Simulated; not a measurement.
Input, command and steps of a relaxation.

```yaml
crystal:
  lattice:
    - [-4.02484536, 4.02484536, -4.02484536]
    - [4.02484536, 4.02484536, 4.02484536]
    - [4.02484536, -4.02484536, -4.02484536]
  atoms:
    - { symbol: Al, position: [0.2515892801, 0.0008853909, 0.7512526804] }
    - { symbol: Al, position: [0.496661828, 0.0045536274, 0.5040716256] }
    - { symbol: Al, position: [0.75218966, 0.5030590091, 0.745437393] }
    - { symbol: Al, position: [0.750581469, 0.9968048216, 0.2456639429] }
    - { symbol: Al, position: [0.7462047302, 0.7495410019, 0.5020696661] }
    - { symbol: Al, position: [0.2485895183, 0.5033128402, 0.2535039116] }
    - { symbol: Al, position: [0.7498819138, 0.2515906322, 0.9999100144] }
    - { symbol: Al, position: [0.2461324146, 0.7443521514, 0.9975782263] }
    - { symbol: W, position: [0.0018129865, 0.2483112176, 0.7507300854] }
    - { symbol: W, position: [0.2517825725, 0.2499674347, 0.504465506] }
    - { symbol: W, position: [0.4984781704, 0.7519482697, 0.7467950497] }
    - { symbol: W, position: [0.0018016057, 0.4953457902, 0.5046873004] }
    - { symbol: W, position: [0.5004271407, 0.2553786361, 0.248730036] }
    - { symbol: W, position: [0.9972621324, 0.998149157, 0.9968021839] }
    - { symbol: W, position: [0.0065749038, 0.7528354434, 0.2543823473] }
    - { symbol: W, position: [0.5017338727, 0.5033456765, 0.0036669618] }
  symmetry: { detect: false }
basis:
  ecutwfc: 500
kpoints:
  mp_grid: { grid: [2, 2, 2], shift: [0.5, 0.5, 0.5] }
hamiltonian:
  xc: r2scan
scf:
  occupations: { method: gaussian, width: 0.1 }
  lower_state_search: "off"
output:
  forces: true
  stress: true
  eigenvalues: true
relax:
  adjacent_minimum: "off"
  f_tol: 0.04
  max_steps: 50
  cell: { stress_tol: 0.3 }
```

```bash
dft run input.yaml --threads 4 --pin off --max-ram 9216MiB --backend cpu --events-out ev --progress --plain --runs-dir out
```

Theory: DFT r2SCAN, scalar-relativistic, plane waves, PAW.

Of 16 frames 10 are shown, positions in Å and forces in eV/Å; the SCF threshold varies from step to step. Steps run on the plane waves of an earlier cell, with a Pulay correction in the pressure. The basis is chosen afresh for the last frame, the zero of the energies, and at times for earlier ones too; energy and pressure can step there, also at an unchanged geometry. Where two frames share a geometry here, they differ by under 2 meV/atom and 0.3 GPa. The mark taken_back stands on steps that the optimiser undid.

```xyz
16
Lattice="-4.0248 4.0248 -4.0248 4.0248 4.0248 4.0248 4.0248 -4.0248 -4.0248" Properties=species:S:1:pos:R:3:forces:R:3 pbc="T T T" step=1 free_energy_over_end_meV_per_atom=102.64 pressure_GPa=-11.24
Al    2.0146   -2.0075   -4.0327   -0.0719   -0.1442    0.0287
Al    0.0482   -0.0115   -4.0095    0.0543    0.2612   -0.0034
Al    1.9976    2.0519   -4.0030    0.0568   -0.3882   -0.0702
Al    1.9798    6.0442    0.0023    0.2990    0.0321   -0.0504
Al    2.0342    3.9994   -2.0073    0.1137    0.2297   -0.1742
Al    2.0455    2.0060    0.0049   -0.1743   -0.1268   -0.0793
Al    2.0189    0.0063   -6.0300   -0.1043    0.0527   -0.1089
Al    6.0204   -0.0286   -2.0098    0.1698    0.1869    0.1669
W     4.0137   -2.0149   -2.0295    0.1924   -0.8161   -0.0874
W     2.0231   -0.0109   -2.0377   -0.1206    0.1320    0.3769
W     4.0259    2.0270   -1.9856    0.1964    0.5905   -0.0232
W     4.0177   -0.0303   -0.0448    0.4355    0.1923    0.6105
W     0.0148    2.0409   -1.9874   -0.3841    0.0540    0.0921
W     4.0155    4.0192   -4.0084   -0.3054   -0.0285    0.0149
W     4.0274    2.0327    1.9797   -0.0083   -0.3550    0.1219
W     0.0212    4.0305   -0.0083   -0.3490    0.1276   -0.8148
16
Lattice="-4.0855 3.8712 -3.8999 4.0886 3.8756 3.9012 4.0449 -3.8724 -3.8605" Properties=species:S:1:pos:R:3:forces:R:3 pbc="T T T" step=3 free_energy_over_end_meV_per_atom=27.22 pressure_GPa=0.17
Al    2.0111   -1.9238   -3.8559    0.0794    0.1391    0.1927
Al    0.0365    0.0189   -3.8327    0.2056    0.0906    0.0853
Al    2.0024    1.9221   -3.8453    0.0239   -0.1896    0.1132
Al    2.0384    5.8196   -0.0026   -0.0040    0.1218   -0.0964
Al    2.0519    3.8671   -1.9341   -0.0309    0.0049    0.0334
Al    2.0386    1.9296   -0.0040   -0.0951   -0.1037   -0.1226
Al    2.0013    0.0072   -5.8263   -0.0314    0.0161   -0.0733
Al    6.0514   -0.0081   -1.9001   -0.3028    0.0350   -0.0593
W     4.0810   -2.0459   -1.9356   -0.0738   -0.4136    0.0697
W     2.0663   -0.0025   -1.9202    0.5162   -0.0301    0.0480
W     4.0940    2.0452   -1.8707   -0.0644    0.3729    0.2504
W     4.1176   -0.0154    0.0418   -0.2012   -0.0640   -0.0179
W    -0.0540    1.9514   -1.9222    0.0246   -0.2388   -0.0983
W     3.9984    3.8476   -3.8716    0.1460   -0.0843    0.0100
W     4.0491    1.9414    1.9128   -0.0083    0.1804   -0.2786
W     0.0010    3.9018   -0.0759   -0.1838    0.1634   -0.0564
16
Lattice="-4.1920 3.8376 -3.8860 4.2128 3.8667 3.8943 4.0953 -3.8458 -3.7976" Properties=species:S:1:pos:R:3:forces:R:3 pbc="T T T" step=4 free_energy_over_end_meV_per_atom=17.70 pressure_GPa=-0.19
Al    2.0392   -1.8964   -3.7747    0.0791   -0.0636    0.0445
Al    0.0777    0.0682   -3.7207    0.1079   -0.1464   -0.2650
Al    2.0146    1.8866   -3.7736    0.1719    0.2902   -0.0546
Al    2.0879    5.7950    0.0020   -0.1243   -0.0721   -0.0033
Al    2.0632    3.8445   -1.9049   -0.0740   -0.0612    0.0973
Al    2.0376    1.9220   -0.0054    0.0130    0.0124   -0.1053
Al    2.0173    0.0035   -5.7834    0.0074    0.0141   -0.0250
Al    6.0338    0.0067   -1.8481   -0.1792    0.0513   -0.1523
W     4.1431   -2.1578   -1.8969   -0.1941    0.7115   -0.0631
W     2.3033   -0.0046   -1.8830    0.1335   -0.0003    0.2890
W     4.1758    2.1646   -1.7376   -0.1709   -0.8931    0.1341
W     4.2072   -0.0305    0.1275   -0.5455    0.0307   -0.0547
W    -0.0818    1.8700   -1.8741    0.2549   -0.1825   -0.1152
W     4.0675    3.7721   -3.8644    0.2258   -0.0516    0.7449
W     4.1273    2.0093    1.8593    0.1123    0.0277   -0.3788
W    -0.0250    3.9359   -0.1548    0.1820    0.3327   -0.0925
16
Lattice="-4.0842 3.9260 -3.8344 4.1153 3.9790 3.8563 4.0254 -3.9479 -3.7976" Properties=species:S:1:pos:R:3:forces:R:3 pbc="T T T" step=6 free_energy_over_end_meV_per_atom=11.37 pressure_GPa=0.34 taken_back
Al    2.0491   -1.9757   -3.7329    0.0498   -0.0689    0.0900
Al    0.3026    0.0494   -3.7682   -0.5163    0.1041    0.2138
Al    1.9993    2.0231   -3.7872   -0.1147   -0.0651    0.1567
Al    2.0384    5.9299   -0.0084    0.0230   -0.1550   -0.0225
Al    2.0448    3.9120   -1.8574   -0.1394    0.1264    0.0343
Al    1.9474    2.0061   -0.0127   -0.0767   -0.0943    0.0780
Al    1.9814   -0.0413   -5.7769    0.0057    0.0887   -0.1661
Al    5.8418    0.0161   -1.8968    0.0445    0.0425   -0.0500
W     4.0500   -2.1819   -1.9168   -0.0503   -0.1667    0.1698
W     2.3520    0.0326   -1.8402   -0.3396   -0.3578   -0.4579
W     4.0868    2.1080   -1.6745   -0.1537    0.4848   -0.0198
W     4.0669    0.0059    0.1973    0.3123   -0.2556   -0.2156
W    -0.0889    1.7854   -1.8642    0.2000    0.6487   -0.0652
W     4.0072    3.8369   -3.7832    0.3577    0.2408   -0.1691
W     4.0162    2.1642    1.7859    0.0480   -0.3011    0.2268
W    -0.0621    4.1178   -0.2398    0.3496   -0.2713    0.1966
16
Lattice="-4.1099 3.9934 -3.7568 4.1180 4.0153 3.7707 4.0524 -4.0073 -3.7131" Properties=species:S:1:pos:R:3:forces:R:3 pbc="T T T" step=8 free_energy_over_end_meV_per_atom=2.60 pressure_GPa=0.75 taken_back
Al    2.0521   -2.0028   -3.6590    0.0199    0.0816   -0.0457
Al    0.1457    0.0083   -3.6303    0.1412    0.1277    0.0034
Al    2.0347    2.0020   -3.6733   -0.0317   -0.0289    0.0085
Al    2.0060    6.0027   -0.0051   -0.0148    0.2005   -0.1277
Al    2.0469    3.9988   -1.8136   -0.0010   -0.0730   -0.1164
Al    1.9802    1.9988   -0.0104   -0.0246   -0.0567   -0.1161
Al    1.9883   -0.0164   -5.6543    0.0506   -0.0205    0.0251
Al    5.8950    0.0165   -1.8909    0.0867   -0.0993    0.2540
W     4.0882   -2.2275   -1.8015   -0.1817    0.3278    0.2116
W     2.3157    0.0051   -1.8144   -0.1559   -0.0856   -0.2430
W     4.0975    2.2003   -1.7080   -0.1629   -0.2380    0.0858
W     4.1196   -0.0173    0.1375    0.0539    0.1450    0.0642
W    -0.0630    1.9147   -1.8919    0.0203   -0.0116    0.1114
W     4.0029    3.9609   -3.7417    0.2672   -0.0417   -0.2944
W     4.0455    2.0996    1.7924    0.0306   -0.1166    0.2511
W    -0.0388    4.0726   -0.1929   -0.0978   -0.1109   -0.0717
16
Lattice="-4.1036 3.9456 -3.8079 4.1188 3.9791 3.8262 4.0502 -3.9640 -3.7728" Properties=species:S:1:pos:R:3:forces:R:3 pbc="T T T" step=9 free_energy_over_end_meV_per_atom=1.09 pressure_GPa=0.03
Al    2.0534   -1.9760   -3.7198   -0.0006   -0.0226   -0.0262
Al    0.1656    0.0337   -3.7010   -0.0087   -0.0607   -0.0055
Al    2.0232    1.9843   -3.7360    0.0386   -0.0169    0.0158
Al    2.0131    5.9443   -0.0065    0.0451    0.0463   -0.0157
Al    2.0478    3.9432   -1.8579    0.0013    0.0178   -0.0195
Al    1.9745    1.9771   -0.0163    0.0084   -0.0031   -0.0074
Al    1.9935   -0.0180   -5.7266   -0.0096   -0.0176   -0.0295
Al    5.8983    0.0114   -1.8869   -0.0285   -0.0205    0.0058
W     4.0781   -2.1886   -1.8549   -0.0774    0.0177    0.1296
W     2.3272   -0.0021   -1.8556   -0.0240    0.0347   -0.1089
W     4.0958    2.1582   -1.7155   -0.0430   -0.0044    0.0642
W     4.1066   -0.0092    0.1533   -0.0355    0.0309   -0.0113
W    -0.0642    1.8763   -1.8937    0.0190    0.0420   -0.0080
W     4.0271    3.8971   -3.7923    0.0813    0.0249    0.0097
W     4.0422    2.1008    1.8114    0.0544   -0.0504   -0.0060
W    -0.0348    4.0495   -0.2091   -0.0208   -0.0180    0.0128
16
Lattice="-4.1219 4.0104 -3.7616 4.1207 4.0127 3.7652 4.0611 -4.0140 -3.7044" Properties=species:S:1:pos:R:3:forces:R:3 pbc="T T T" step=11 free_energy_over_end_meV_per_atom=0.32 pressure_GPa=0.39
Al    2.0608   -2.0101   -3.6675   -0.0225    0.0198   -0.0449
Al    0.1502   -0.0110   -3.6212    0.0903    0.1357    0.0182
Al    2.0560    2.0064   -3.6714   -0.0342    0.0178   -0.0397
Al    1.9758    6.0293   -0.0166   -0.0035    0.0530   -0.0135
Al    2.0497    4.0077   -1.8311    0.0208   -0.0076   -0.0318
Al    1.9736    1.9918   -0.0139   -0.0035   -0.0057   -0.0163
Al    1.9781   -0.0045   -5.6465    0.0077    0.0009    0.0121
Al    5.8965    0.0022   -1.8704    0.0705   -0.0321    0.0884
W     4.0812   -2.2080   -1.7229   -0.0023    0.1363   -0.0316
W     2.3340    0.0048   -1.8387   -0.0912   -0.0678    0.0110
W     4.0843    2.1988   -1.7209   -0.0543   -0.0778   -0.0401
W     4.1205    0.0015    0.1511    0.0298   -0.0190   -0.0457
W    -0.0624    1.9241   -1.9406   -0.0131   -0.0560    0.0839
W     4.0207    4.0120   -3.7495    0.0631   -0.0454   -0.1167
W     4.0609    2.0896    1.8235   -0.0525   -0.0027    0.1094
W    -0.0470    4.0192   -0.2198   -0.0051   -0.0493    0.0574
16
Lattice="-4.1279 4.0016 -3.7656 4.1280 4.0050 3.7689 4.0691 -4.0049 -3.7102" Properties=species:S:1:pos:R:3:forces:R:3 pbc="T T T" step=13 free_energy_over_end_meV_per_atom=-0.17 pressure_GPa=0.11
Al    2.0593   -2.0050   -3.6764   -0.0115    0.0082   -0.0156
Al    0.1633   -0.0012   -3.6283    0.0377    0.0365   -0.0165
Al    2.0548    2.0050   -3.6798   -0.0187   -0.0080    0.0005
Al    1.9859    6.0134   -0.0143   -0.0119    0.0511   -0.0205
Al    2.0527    4.0004   -1.8361    0.0211   -0.0025   -0.0327
Al    1.9802    1.9928   -0.0145    0.0005   -0.0333   -0.0227
Al    1.9851   -0.0033   -5.6572    0.0038   -0.0109    0.0198
Al    5.9198    0.0025   -1.8677    0.0217   -0.0159    0.0629
W     4.0896   -2.1969   -1.7395   -0.0215    0.0377    0.0195
W     2.3274    0.0009   -1.8383   -0.0230   -0.0062   -0.0010
W     4.0897    2.1900   -1.7251   -0.0064   -0.0149   -0.0071
W     4.1263   -0.0013    0.1452    0.0159    0.0015   -0.0073
W    -0.0620    1.9184   -1.9308   -0.0034    0.0096   -0.0052
W     4.0319    3.9970   -3.7592    0.0105   -0.0161   -0.0008
W     4.0647    2.0846    1.8259    0.0052    0.0002    0.0138
W    -0.0461    4.0154   -0.2109   -0.0200   -0.0370    0.0129
16
Lattice="-4.1230 3.9939 -3.7816 4.1253 3.9950 3.7804 4.0648 -3.9927 -3.7222" Properties=species:S:1:pos:R:3:forces:R:3 pbc="T T T" step=14 free_energy_over_end_meV_per_atom=-0.12 pressure_GPa=0.01 taken_back
Al    2.0539   -2.0017   -3.6941   -0.0105    0.0112    0.0061
Al    0.1741    0.0002   -3.6549   -0.0188    0.0067    0.0512
Al    2.0554    1.9984   -3.6903    0.0145    0.0334   -0.0173
Al    1.9792    6.0026   -0.0177   -0.0082    0.0025    0.0105
Al    2.0548    3.9951   -1.8460   -0.0261    0.0197   -0.0172
Al    1.9814    1.9865   -0.0197   -0.0068   -0.0012    0.0070
Al    1.9816    0.0063   -5.6769    0.0392   -0.0139   -0.0058
Al    5.9120    0.0046   -1.8669    0.0138   -0.0146   -0.0156
W     4.0832   -2.1712   -1.7335    0.0224   -0.1464   -0.0118
W     2.3314   -0.0015   -1.8462   -0.0178    0.0261   -0.0241
W     4.0861    2.1907   -1.7421    0.0036   -0.0267    0.0428
W     4.1208   -0.0044    0.1521   -0.0014    0.0690    0.0075
W    -0.0648    1.9032   -1.9444    0.0133    0.0611   -0.0399
W     4.0320    3.9955   -3.7678   -0.0062    0.0210    0.0003
W     4.0603    2.0893    1.8346   -0.0043   -0.0393    0.0079
W    -0.0467    3.9938   -0.2204   -0.0067   -0.0086   -0.0018
16
Lattice="-4.1266 3.9961 -3.7784 4.1268 3.9965 3.7785 4.0674 -3.9962 -3.7193" Properties=species:S:1:pos:R:3:forces:R:3 pbc="T T T" step=16 free_energy_over_end_meV_per_atom=0.00 pressure_GPa=-0.04
Al    2.0555   -2.0013   -3.6905    0.0065    0.0009   -0.0015
Al    0.1701    0.0001   -3.6430   -0.0052    0.0064    0.0084
Al    2.0549    2.0014   -3.6902    0.0043    0.0043   -0.0048
Al    1.9800    6.0067   -0.0168    0.0053   -0.0031    0.0022
Al    2.0511    3.9958   -1.8463    0.0009    0.0047   -0.0012
Al    1.9806    1.9859   -0.0177   -0.0075    0.0070    0.0082
Al    1.9855    0.0011   -5.6710   -0.0009   -0.0025    0.0015
Al    5.9195    0.0012   -1.8658   -0.0005   -0.0072   -0.0079
W     4.0851   -2.1874   -1.7354    0.0193   -0.0024   -0.0075
W     2.3273    0.0000   -1.8457    0.0105    0.0032   -0.0030
W     4.0869    2.1895   -1.7351    0.0019   -0.0148   -0.0006
W     4.1229    0.0007    0.1459    0.0029   -0.0099    0.0172
W    -0.0631    1.9139   -1.9432   -0.0055   -0.0054   -0.0019
W     4.0327    3.9951   -3.7684   -0.0189    0.0180    0.0154
W     4.0640    2.0830    1.8349   -0.0113    0.0112   -0.0095
W    -0.0466    3.9981   -0.2134   -0.0018   -0.0103   -0.0152
```

Time: 2.2 min on 4 threads of Intel(R) Xeon(R) Platinum 8488C (Sapphire Rapids), on a shared host, peak memory 1.3 GiB.

The k mesh is coarse. Spin–orbit coupling is left out, which can shift energies with elements as heavy as these.